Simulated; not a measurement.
# ¹⁷O NMR of the central transition in SnO2 under strain

Cell: a diffraction structure from the COD, relaxed with PBE at fixed cell and then changed (z compressed by 2 %, ions relaxed).

```
CELL_PARAMETERS angstrom
4.73800 0.00000 0.00000
0.00000 4.73800 0.00000
0.00000 0.00000 3.12277
ATOMIC_POSITIONS crystal
Sn 0.00000 0.00000 0.00000
Sn 0.50000 0.50000 0.50000
O 0.30430 0.30430 0.00000
O 0.19570 0.80430 0.50000
O 0.69570 0.69570 0.00000
O 0.80430 0.19570 0.50000
```

Atoms are numbered from 1 in the order listed; like atoms form one site, named after its first atom.

All values are calculated (DFT, PBE, plane waves and PAW, scalar-relativistic, 420 eV cutoff, Γ-centred 7×7×9 k-points, Fermi–Dirac smearing 0.02 eV), not measured.

¹⁷O has I = 5/2 and Q = -25.58 mb (Pyykkö 2018); at 18.8 T its Larmor frequency is ν₀ = 108.6 MHz. Only the quadrupole interaction is simulated: positions count from each site's isotropic chemical shift, and J coupling is left out, as are shift anisotropy and dipolar coupling, which fast spinning averages.

Q: Simulate the second-order pattern (fast magic-angle spinning, Gaussian broadening 0.3 kHz) of site O (3 Sn at 2.04 Å).

A: The calculation gives C_Q = 6.42 MHz and η = 0.19, so ν_Q = 0.963 MHz and the centre of gravity lies at -21.2 ppm (-2.31 kHz).

(offset (kHz), height): (-5.985, 0), (-5.799, 2), (-5.613, 6), (-5.427, 7), (-5.241, 8), (-5.055, 8), (-4.869, 8), (-4.683, 8), (-4.497, 9), (-4.311, 9), (-4.125, 11), (-3.939, 23), (-3.753, 46), (-3.567, 66), (-3.381, 85), (-3.195, 80), (-3.009, 65), (-2.823, 58), (-2.637, 56), (-2.451, 54), (-2.265, 54), (-2.079, 55), (-1.893, 58), (-1.707, 62), (-1.521, 70), (-1.335, 86), (-1.149, 100), (-0.963, 87), (-0.777, 68), (-0.591, 42), (-0.405, 11), (-0.219, 1)

At O V_zz stands upright on the plane through its three neighbours (within 1°).

Without spin–orbit coupling (the program notes it for Sn) the gradients can shift by some per cent, and by up to a factor of two, as the program warns. At this changed cell the PBE pressure is 16 GPa.

The relaxation (3 steps) took 12 s of wall time (11 s of CPU time) and 0.47 GiB at its peak, on 1 thread of Intel Xeon 6975P-C (Granite Rapids) (x86_64; 16 cores open to the job, memory cap 3.0 GiB, no GPU), a shared host with a load of 2.1 a core.
